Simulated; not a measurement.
Calculated electric field gradients for WO₃

The cell is a diffraction structure from the COD, its atoms then relaxed with PBE in this cell.

```
W O
1.0
     7.29800    0.00000    0.00000
    -3.64900    6.32025    0.00000
     0.00000    0.00000    3.89900
W O
3 9
Direct
  0.50000 0.00000 0.00000
  0.50000 0.50000 0.00000
  0.00000 0.50000 0.00000
  0.50000 0.00000 0.50000
  0.50000 0.50000 0.50000
  0.00000 0.50000 0.50000
  0.21157 0.42314 0.00000
  0.78843 0.21157 0.00000
  0.57686 0.78843 0.00000
  0.78843 0.57686 0.00000
  0.21157 0.78843 0.00000
  0.42314 0.21157 0.00000
```

Sites (sets of like atoms) are named by element and the number of their first atom in this list.

Level of theory: DFT, PBEsol, plane waves and PAW, scalar-relativistic, 420 eV cutoff, Γ-centred 5×5×8 k-points, Fermi–Dirac smearing 0.02 eV.

Conventions: |V_zz| ≥ |V_yy| ≥ |V_xx|, η = (V_xx − V_yy)/V_zz, C_Q = eQV_zz/h. Directions are in the Cartesian axes of the cell vectors above, for the atom listed; none is given where the gradient is under 0.02 or η is above 0.95.

| site | first atom | first shell | V_zz (10²¹ V/m²) | η | direction of V_zz (x, y, z) |
| --- | --- | --- | --- | --- | --- |
| W | 1 | 6 O at 1.89–1.95 Å | 18.96 | 0.51 | 0.00 0.00 1.00 |
| O4 | 4 | 2 W at 1.95 Å, angle 180° | 4.29 | 0.03 | 0.00 0.00 1.00 |
| O7 | 7 | 2 W at 1.89 Å, angle 150° | 1.88 | 0.13 | 1.00 0.00 0.00 |

At O4 V_zz points along the line of its two bonds (within 1°). At O7 V_zz runs parallel to the line that joins its two neighbours (within 1°).

At this cell the PBEsol pressure is -1.7 GPa (principal stresses up to 13 GPa in size), so it isn't the equilibrium cell of PBEsol. Without spin–orbit coupling the gradients at and beside W can be off by some per cent, at some sites by more.

The run took 5.2 s of wall time (19 s of CPU time) and 0.73 GiB at its peak, on 4 threads of Arm Neoverse V2 (aarch64; 8 cores open to the job, memory cap 8.0 GiB, no GPU), a shared host with a load of 0.6 a core.
